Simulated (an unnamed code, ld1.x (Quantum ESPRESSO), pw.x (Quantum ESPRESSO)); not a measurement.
## Equation-of-state test of one ultrasoft potential (carbon)

| Quantity | Value |
| --- | --- |
| Element | C (Z = 6) |
| Generator | ld1.x (Quantum ESPRESSO) 7.5 |
| Type | ultrasoft |
| Functional | LDA (PW92) |
| Relativity | scalar-relativistic |
| Frozen core | [He] |
| Valence charge | 4 |
| Reference configuration | 2s2 2p2 |
| Partial waves | 2s (bound): rcut 0.95, rcutus 1.20 bohr; 2s channel at 2.4 Ry: rcut 0.95, rcutus 1.20 bohr; 2p (bound): rcut 2.40, rcutus 3.30 bohr; 2p channel at 2.1 Ry: rcut 2.40, rcutus 3.30 bohr; 3d channel at 0.1 Ry: rcut 2.35, rcutus 2.75 bohr |
| Local potential | all-electron potential smoothed inside 2.35 bohr (lloc = -1) |
| Core correction | none |
| Augmentation charge | PSQ, radius 1.05 bohr |

Atomic tests: cutoffs needed: 8 Ry and 21 Ry (the cutoffs (Ry, on a coarse ladder) from which the occupation-weighted sum of valence levels, in a spherical-Bessel basis at the reference potential, stays within 10 and 1 mRy of its value at 400 Ry); ghost test: no extra level below or beside the all-electron valence levels (s, p, d, f tested) (spherical-Bessel basis up to 400 Ry, 20 bohr box); configuration tests: 1 of 9 tests not solved or not reliable.

Crystal test: bcc C in pw.x 7.5, no spin, 18³ k-points, Fermi–Dirac smearing 0.01 Ry, cutoffs 40/520 Ry. The reference is all-electron LAPW (unnamed code) with the same functional, mesh and smearing; V0 and B0 come from Birch–Murnaghan fits to the pressures at five volumes. Errors are pseudo minus all-electron; Δ is the rms difference of the E(V) curves that follow from these fits, minima aligned, over ±6 % about the mean V0. Mesh and smearing are coarse, so the numbers serve the comparison and aren't converged zero-temperature values; the lattice is a test structure that the element need not adopt.

All-electron: a0 = 2.329 Å (V0 = 6.32 Å³/atom), B0 = 221.9 GPa.

**Question.** How far does the potential miss the all-electron equation of state?

**Answer.** mean pressure error (GPa): +77.05. The pressure does not cross zero within the volumes sampled, so no fit is given. The largest radius (3.30 bohr) exceeds half the bond length (1.89 bohr), so the spheres overlap, which is one possible source of error among others. This is a poor potential for the solid. Atomic configuration tests: 1 of 9 tests not solved or not reliable.

| V (Å³/atom) | P all-electron (GPa) | P pseudo (GPa) |
| --- | --- | --- |
| 5.884 | 18.18 | 109.97 |
| 6.039 | 10.98 | 94.53 |
| 6.194 | 4.60 | 80.86 |
| 6.349 | -1.05 | 68.72 |
| 6.504 | -6.05 | 57.86 |

**Question.** At the middle volume, how do free energy and pressure move when the wave cutoff is lowered (ecutrho held at 520 Ry)?

**Answer.**

| cutoff (Ry) | shift of F (meV/atom) | shift of P (GPa) |
| --- | --- | --- |
| 18 | +23.2 | -1.52 |
| 24 | +3.5 | -0.40 |
| 32 | +0.8 | +0.10 |

The 8 pw.x runs together took about 21 s on one core of a shared server CPU.
